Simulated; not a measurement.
The calculation used DFT PBE, scalar-relativistic, plane waves, PAW. Plane waves to 420 eV, a 12×12×12 mesh through Γ for the 8-atom cell and 0.10 eV Gaussian smearing; no spin polarisation.

The zero of energy is the elements' standard structures at the same level (N₂ as a molecule); no fitted shifts are applied.

Question: Suggest a trial structure for a trigonal metal made of Ge, Mg and N, with a formation energy near −0.20 eV/atom and about 16 Å³ per atom, in a cell of 8 atoms.

Answer: Mg3Ge3N2, space group R-3m (No. 166). Mg on a site of symmetry 3m has 3 N at 2.05 Å, 3 Mg at 2.89 Å, 6 Mg at 3.23 Å and 3 Ge at 3.27 Å; Mg on a site of symmetry -3m has 6 N at 2.31 Å; Ge on a site of symmetry 3m has 3 Ge at 2.77 Å, 6 Ge at 3.23 Å and 3 Mg at 3.27 Å; around N lie 3 Mg at 2.05 Å and 3 Mg at 2.31 Å; 1 more site not described.

```
Mg Ge N
1.0
     1.61628    0.93316   13.86166
    -1.61628    0.93316   13.86166
     0.00000   -1.86632   13.86166
Mg Ge N
3 3 2
Direct
  0.71961 0.71961 0.71961
  0.28039 0.28039 0.28039
  0.00000 0.00000 0.00000
  0.88257 0.88257 0.88257
  0.11743 0.11743 0.11743
  0.50000 0.50000 0.50000
  0.36586 0.36586 0.36586
  0.63414 0.63414 0.63414
```

- Volume per atom: 15.68 Å³
- Density: 4.22 g/cm³
- Energy over the elements: −0.20 eV/atom
- Gap on the 12×12×12 mesh of the 8-atom cell: 0 eV (a metal)

The structure comes from a proposed guess, relaxed at this level; another structure or a mixture of phases may lie lower. The answer needn't be unique; the calculation gave this one.

Symmetry constrained the relaxation, so the result can be a saddle point.

Run times: of two of the runs behind this (PBE cell relaxation; inputs of 8 atoms), the shorter took 2.3 min of wall time and the longer 10 min, on one thread of Intel Xeon at 2.5 GHz (Skylake/Cascade Lake). Launch command: `dft run input.yaml --threads 1 --pin off --max-ram 2560MiB --backend cpu --events-out ev --progress --plain --runs-dir out`. The hosts were shared, and the program was a development build.
